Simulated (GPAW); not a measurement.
Crystal: RuN.

```
Ru N
1.0
     0.00000    2.44744    2.44744
     2.44744    0.00000    2.44744
     2.44744    2.44744    0.00000
Ru N
1 1
Direct
  0.00000 0.00000 0.00000
  0.25000 0.25000 0.25000
```

The cell comes from a database or a generator and needn't be the stable form of this composition.

Base run:

```yaml
Program: GPAW 26.7.0
Functional: PBE
Potentials_or_basis: GPAW PAW data sets (gpaw-data 1.2.1)
Cutoff: 600 eV
Basis: pw
k_mesh: 7 × 7 × 7
Occupations: gaussian, width 0.05 eV
Spin: collinear spin, ferromagnetic start
Starting_moments: "[5.0, 0.0] μB"
Hubbard_terms: Ru d U = 8 eV
```

Its results: band gap on the k mesh none (metal or under the smearing width); pressure 11.4 GPa; net moment 4.48 μB per cell.

Problem. After a change of settings the same cell gave: band gap on the k mesh none (metal or under the smearing width); pressure -38.5 GPa; net moment 0.00 μB per cell. Which change was it?
A. hubbard terms from Ru d U = 8 eV to Ru d U = 2.5 eV
B. start of the occupation matrix from atoms to random
C. spin from collinear spin, ferromagnetic start to collinear spin, random start; moments at the start from [5.0, 0.0] to [-2.26, 0.0]

Solution. A.

Caveats: the cutoff is short for stress and forces, so pressures can be off by a GPa or more; the pressure on the cell as given is tens of GPa (some runs).

Timing: 6 timed runs behind this (inputs of 2 atoms) took 18 s to 24 min of wall time each (median 42 s), on one thread of Intel Xeon at 2.5 GHz (Skylake/Cascade Lake). The hosts were shared with other jobs.
